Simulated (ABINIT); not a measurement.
The system is TiSe.

```
Ti Se
1.0
     3.20359    0.00000    0.00000
     0.00000    3.20359    0.00000
     0.00000    0.00000    3.20359
Ti Se
1 1
Direct
  0.00000 0.00000 0.00000
  0.50000 0.50000 0.50000
```

The cell was built by a generator and needn't be a form met in nature.

* Program: ABINIT 10.8.3 (patched build)
* Task: single point
* Functional: PBE
* Potentials or basis: JTH PAW PBE v2.0
* Cutoff: 408 eV
* k mesh: 8 × 8 × 8
* Occupations: fermi-dirac, width 0.05 eV
* Spin: no spin polarisation

On this cell: pressure 0.3 GPa; largest force zero by symmetry; band gap on the k mesh none (metal or under the smearing width).

The same run follows on a disturbed copy (atoms moved at random, drawn with an rms of 0.05 Å):

```
CELL_PARAMETERS angstrom
3.20359 0.00000 0.00000
0.00000 3.20359 0.00000
0.00000 0.00000 3.20359
ATOMIC_POSITIONS crystal
Ti 0.99961 0.00371 0.00308
Se 0.52056 0.52186 0.48122
```

What does the disturbed cell give?

The energy (extrapolated to zero smearing) moves by +6.2 meV/atom; pressure 0.7 GPa; largest force 0.248 eV/Å; band gap on the k mesh none (metal or under the smearing width).

Forces in eV/Å, atoms in the order of the input:
```
Ti   0.147  0.126 -0.155
Se  -0.147 -0.126  0.155
```

Stress tensor (GPa, compression positive):
```
 0.74  0.61 -0.73
 0.61  0.71 -0.63
-0.73 -0.63  0.75
```

Of two timed runs behind this (PBE single point; inputs of 2 atoms), the shorter needed 12 s of wall time and the longer 60 s, on one thread of Arm Neoverse V1. Launch command: `abinit run.abi > log 2>&1`. The hosts were shared with other jobs.
